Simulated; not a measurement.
KAlH4 — 39K NMR of the central transition

Cell: a COD entry (perhaps calculated rather than measured), ions relaxed with PBE at fixed cell.

Space group Pnma (No. 62); a = 8.8230, b = 5.8590, c = 7.3870 Å.

```csv
site,Wyckoff,site symmetry,x,y,z
K,4c,.m.,0.3232,0.7500,0.6630
Al,4c,.m.,0.0673,0.2500,0.6788
H9,4c,.m.,0.7102,0.2500,0.9615
H13,8d,1,0.5796,0.4757,0.6907
H21,4c,.m.,0.0952,0.7500,0.4256
```

One atom of each set is listed.

The numbers come from a DFT calculation (r2SCAN, plane waves and PAW, scalar-relativistic, 500 eV cutoff, Γ-centred 3×5×4 k-points, Fermi–Dirac smearing 0.02 eV).

39K has I = 3/2 and Q = 60.30 mb (Pyykkö 2018); at 28.2 T its Larmor frequency is ν₀ = 56.1 MHz. Only the quadrupole interaction is simulated: positions count from each site's isotropic chemical shift, and J coupling is left out, as are shift anisotropy and dipolar coupling, which fast spinning averages.

(1) Give C_Q, η, the quadrupolar product P_Q = |C_Q|(1 + η²/3)^½, the second-order isotropic shift and the breadth of the pattern (fast magic-angle spinning) for each K site.

## Answers

(1) 

```json
{"site": "K", "first shell": "10 H at 2.67–3.23 Å", "C_Q (MHz)": "0.837", "η": "0.88", "P_Q (MHz)": "0.938", "δ_QIS (ppm)": "-7.00", "breadth (kHz)": "0.879"}
```

δ_QIS = −(ν_Q²/30ν₀²)[I(I+1) − 3/4](1 + η²/3) × 10⁶ ppm with ν_Q = 3|C_Q|/[2I(2I−1)]; it falls as 1/B₀² in ppm, and the breadth as 1/B₀ in kHz.

Hardware: 1 thread of Arm Neoverse V1 (aarch64; 8 cores open to the job, memory cap 2.5 GiB, no GPU), a shared host with a load of 0.6 a core. Wall time 86 s, CPU time 86 s, peak memory 1.4 GiB.
